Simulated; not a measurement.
# TlBi: one input, then a changed one

The cell was built from the rocksalt type and relaxed in the same program, and has space group Fm-3m; it needn't be a known or the stable phase.

First run: DFT, r2SCAN, PAW with the program's default frozen-core files, scalar-relativistic.

Command: `dft run input.yaml --threads 1 --pin off --max-ram 2048MiB --backend cpu --events-out ev --progress --plain --runs-dir out` The run took 22 s on 1 thread of Arm Neoverse N1, on a shared host, peak memory 0.6 GiB.

```yaml
crystal:
  lattice:
    - [0.0, 3.2230284881, 3.2230284881]
    - [3.2230284881, 0.0, 3.2230284881]
    - [3.2230284881, 3.2230284881, 0.0]
  atoms:
    - { symbol: Tl, position: [0.0, 0.0, 0.0] }
    - { symbol: Bi, position: [0.5, 0.5, 0.5] }
kpoints:
  mp_grid: { grid: [9, 9, 9] }
  band_path:
    path:
      - [0.0, 0.0, 0.0]
      - [0.5, 0.0, 0.5]
      - [0.625, 0.25, 0.625]
      - [0.375, 0.375, 0.75]
      - [0.0, 0.0, 0.0]
      - [0.5, 0.5, 0.5]
      - [0.5, 0.25, 0.75]
      - [0.5, 0.0, 0.5]
    npoints: 5
scf:
  occupations: { method: fermi_dirac, width: 0.05 }
hamiltonian:
  xc: r2scan
  pseudopotentials: { kind: paw }
output:
  forces: true
  stress: true
  eigenvalues: true
  efg: { contact_densities: true }
```

Result: converged; pressure -1.30 GPa; no gap on the k mesh; 7 SCF iterations.

No spin–orbit coupling, which matters for the heavy atoms here.

The input is then changed:

```diff
@@ -22,4 +22,5 @@
 scf:
   occupations: { method: fermi_dirac, width: 0.05 }
+  convergence: { dr2_threshold: 1.0e-08 }
 hamiltonian:
   xc: r2scan
@@ -30,3 +31,5 @@
   eigenvalues: true
   efg: { contact_densities: true }
+basis:
+  xc_grid: 3
```

(1) What does the second run give?

Results:

(1) It converged; energy at zero smearing 0.0 meV/atom from the first run; pressure -1.30 GPa; no gap on the k mesh; 8 SCF iterations.
